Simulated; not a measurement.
# Co, A15: geometry optimisation

Computed with an electronic-structure code, DFT, revPBE, plane waves (420 eV) with PAW, scalar-relativistic. The PAW files were generated under PBE, with cores re-solved for the functional.

k-point mesh 6×6×6, Fermi-Dirac smearing 0.1 eV, no spin polarisation. Cell and atoms relax.

Starting structure:

```yaml
crystal:
  lattice:
    - [4.457857647, 0.0, 0.0]
    - [0.0, 4.457857647, 0.0]
    - [0.0, 0.0, 4.457857647]
  atoms:
    - { symbol: Co, position: [0.0, 0.0, 0.0] }
    - { symbol: Co, position: [0.5, 0.5, 0.5] }
    - { symbol: Co, position: [0.25, 0.0, 0.5] }
    - { symbol: Co, position: [0.75, 0.0, 0.5] }
    - { symbol: Co, position: [0.5, 0.25, 0.0] }
    - { symbol: Co, position: [0.5, 0.75, 0.0] }
    - { symbol: Co, position: [0.0, 0.5, 0.25] }
    - { symbol: Co, position: [0.0, 0.5, 0.75] }
hamiltonian:
  xc: revpbe
  pseudopotentials:
    kind: paw
    paw:
      Co: "pseudopotentials/Co.paw"
basis:
  ecutwfc: 420
  fft_grid_basis: typed
kpoints:
  mp_grid: { grid: [6, 6, 6], shift: [0, 0, 0] }
magnetization:
  spin_polarized: false
scf:
  occupations: { method: fermi_dirac, width: 0.1 }
relax:
  max_steps: 60
  f_tol: 0.01
  cell: {}
```

Question: What cell does the relaxation end in?

Answer: Pm-3n with a = 4.423 Å; 10.82 Å³ per atom against 11.07 at the start (-2.3 %).

Question: How much energy does the relaxation gain?

Answer: 4.0 meV per atom.

Path of the relaxation (the plane waves are chosen anew near the end, which can shift the energy a little):

```csv
step,E − E(final) (meV/atom),V (Å³/atom),P (GPa),max force (eV/Å)
0,4.05,11.074,-4.92,0.000
1,0.58,10.923,-2.11,0.000
2,-0.22,10.813,0.09,0.000
3,-0.22,10.817,0.00,0.000
4,0.00,10.817,-0.01,0.000
```

Spin polarisation is off here; a magnetic state may lie lower.

The revPBE relaxation behind this (8 atoms in its input) took 8.5 s of wall time on 4 threads of Arm Neoverse V2, with a peak memory of 0.51 GiB. The command was `dft run input.yaml --threads 4 --pin off --max-ram 8192MiB --backend cpu --events-out ev --progress --plain --runs-dir out`. The host was shared with other jobs. The program was a development build.
